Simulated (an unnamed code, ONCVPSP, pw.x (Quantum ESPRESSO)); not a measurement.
**Equation-of-state test of one ONCV potential (nitrogen (N))**

- Element: nitrogen
- Generator: ONCVPSP 4.0.1.1 (patched build)
- Type: optimised norm-conserving Vanderbilt (ONCV)
- Functional: PBE
- Relativity: scalar-relativistic
- Frozen core: [He]
- Valence charge: 5
- Reference configuration: 2s2 2p3
- Partial waves: 2s: rc 0.82 bohr, ncon 4, nbas 7, qcut 8.3 1/bohr, local; 2p: rc 2.50 bohr, ncon 4, nbas 8, qcut 6.3 1/bohr, 1 projector; d scattering state at 0.38 Ha: rc 2.70 bohr, ncon 5, nbas 9, qcut 3.8 1/bohr, 2 projectors, debl 0.5 Ha
- Local potential: the s channel
- Core correction: none

Crystal test: bcc N in pw.x 7.5, no spin, 18³ k-points, Fermi–Dirac smearing 0.01 Ry, cutoffs 105/420 Ry. The reference is all-electron LAPW (unnamed code) with the same functional, mesh and smearing; V0 and B0 come from Birch–Murnaghan fits to the pressures at five volumes. Errors are pseudo minus all-electron; Δ is the rms difference of the E(V) curves that follow from these fits, minima aligned, over ±6 % about the mean V0. Mesh and smearing are coarse, so the numbers serve the comparison and aren't converged zero-temperature values; the lattice is a test structure that the element need not adopt. Spin polarisation is left out.

```json
{"V (Å³/atom)": "6.885", "P all-electron (GPa)": "10.40", "P pseudo (GPa)": "16.08"}
{"V (Å³/atom)": "7.066", "P all-electron (GPa)": "4.82", "P pseudo (GPa)": "10.20"}
{"V (Å³/atom)": "7.247", "P all-electron (GPa)": "-0.09", "P pseudo (GPa)": "5.00"}
{"V (Å³/atom)": "7.428", "P all-electron (GPa)": "-4.43", "P pseudo (GPa)": "0.40"}
{"V (Å³/atom)": "7.609", "P all-electron (GPa)": "-8.24", "P pseudo (GPa)": "-3.68"}
```

All-electron: a0 = 2.438 Å (V0 = 7.24 Å³/atom), B0 = 184.8 GPa.

Pseudopotential: mean pressure error (GPa): +5.11; a0 (Å): 2.460; a0 error (%): +0.92; B0 error (%): -4.8; Δ (meV/atom): 7.9. The largest radius (2.70 bohr) exceeds half the bond length (2.00 bohr), so the spheres overlap, which is one possible source of error among others. This is a poor potential for the solid.

Q: At the middle volume, how do free energy and pressure move when the wave cutoff is lowered (ecutrho kept at four times it)?

A:

| cutoff (Ry) | shift of F (meV/atom) | shift of P (GPa) |
| --- | --- | --- |
| 47 | +282.3 | -22.70 |
| 63 | +30.7 | -4.41 |
| 84 | +1.0 | +0.12 |

The run at the middle volume (195 k-points, 5 iterations) took about 19 s on one core of a shared host (Neoverse-N1, 64 threads, 124 GiB, load 57).
